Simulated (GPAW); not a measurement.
NiO:

```
Ni O
1.0
     2.50462    0.00000    0.00000
     0.00000    2.50462    0.00000
     0.00000    0.00000    2.50462
Ni O
1 1
Cartesian
  0.0000 0.0000 0.0000
  1.2523 1.2523 1.2523
```

Measurements of this composition are mostly on another form, of space group No. 225.

Base run:

```yaml
Program: GPAW 26.7.0
Functional: r2SCAN
Potentials_or_basis: GPAW PAW data sets (gpaw-data 1.2.1)
Cutoff: 800 eV
Basis: pw
k_mesh: 11 × 11 × 11
Occupations: fermi-dirac, width 0.05 eV
Spin: collinear spin, ferromagnetic start
Starting_moments: "[1.0, 0.0] μB"
Hubbard_terms: Ni d U = 5 eV
```

Its results: band gap on the k mesh none (metal or under the smearing width); pressure 31.2 GPa; net moment 2.00 μB per cell; site moments Ni +1.60; O +0.32 μB.

Question: The run is repeated on the same cell with these changes: hubbard terms from Ni d U = 5 eV to Ni d U = 2 eV. What comes out?

Answer: Band gap on the k mesh none (metal or under the smearing width); pressure 33.2 GPa; net moment 2.00 μB per cell; site moments Ni +1.56; O +0.35 μB.

Caveats: the stock nickel data set gives pressures a few GPa off other programs; the pressure on the cell as given is tens of GPa; the PAW data sets were made with another functional, which shifts forces and pressure a little; a cell with one magnetic atom can't hold antiferromagnetic order, which such compounds often take.

Time and hardware: two timed runs behind this (r2SCAN+U single point; inputs of 2 atoms) took 3.3 min of wall time each, on one thread of Arm Neoverse V1. The hosts were shared with other jobs, which can slow a run.
